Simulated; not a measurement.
Trial structure of Ti₃SiN₄, not yet relaxed:

```yaml
crystal:
  lattice:
    - [4.62808, 0.00000, 0.00000]
    - [0.00000, 4.62808, 0.00000]
    - [0.00000, 0.00000, 4.62808]
  atoms:
    - { symbol: Ti, position: [0.00000, 0.00000, 0.50000] }
    - { symbol: Ti, position: [0.50000, 0.00000, 0.00000] }
    - { symbol: Ti, position: [0.00000, 0.50000, 0.00000] }
    - { symbol: Si, position: [0.50000, 0.50000, 0.50000] }
    - { symbol: N, position: [0.50000, 0.50000, 0.00000] }
    - { symbol: N, position: [0.00000, 0.50000, 0.50000] }
    - { symbol: N, position: [0.50000, 0.00000, 0.50000] }
    - { symbol: N, position: [0.00000, 0.00000, 0.00000] }
```

Level of theory: DFT PBE, scalar-relativistic, plane waves, PAW. Cutoff 420 eV; k points 4×4×4 on the computed 8-atom cell (Γ-centred); Gaussian smearing, width 0.10 eV; collinear spin from starting moments 1.0 1.0 1.0 0.0 0.0 0.0 0.0 0.0 μB.

Formation energies are uncorrected and refer to the elements' standard structures at the same level (N₂ as a molecule).

Question: Estimate its pressure, forces and energy as it stands.

Answer: The pressure is -36.0 GPa (it wants to contract), the largest force is 0.00 eV/Å (symmetry fixes the atoms), and the energy is −0.71 eV/atom against the elements. The shortest distance is 2.31 Å.

Question: Is it a good guess?

Answer: A rough one: relaxing gains about 0.40 eV/atom (the start's value is from the coarse mesh, so the gain is rough) in 12 ionic steps and ends at −1.11 eV/atom on the finer mesh. The symmetry stays Pm-3m (No. 221). The volume per atom shrinks by 22.7 %, from 12.4 to 9.6 Å³. The shortest distance goes from 2.31 Å (Si–N and Ti–N) to 2.12 Å (Si–N and Ti–N). Conventional cell: a = 4.247 Å. Ti has 6 N at 2.12 Å; Si is surrounded by 6 N at 2.12 Å; N on a site of symmetry 4/mmm has 2 Si at 2.12 Å and 4 Ti at 2.12 Å; 1 more site not described.

The last run used a 10×10×10 mesh for its 8-atom cell and Gaussian smearing of 0.10 eV. The relaxation can't lower the symmetry of the start, and the grade says only how near the guess is to its own end. A structure relaxed within its symmetry needn't be a true minimum. Another cell of Ti3SiN4 relaxed alike, in P4/mmm, lies 116 meV/atom lower, so this cell isn't the stable form at this level.

Wall time of the runs with 8 atoms in the input, where recorded: PBE single point, 21 s; PBE cell relaxation (3 runs), 81 s to 3.6 min each. They ran on one thread of Intel Xeon at 2.5 GHz (Skylake/Cascade Lake). Launch command: `dft run input.yaml --threads 1 --pin off --max-ram 2560MiB --backend cpu --events-out ev --progress --plain --runs-dir out`. This isn't a like-for-like benchmark. The hosts were shared, so the times are rough. The program was a development build.
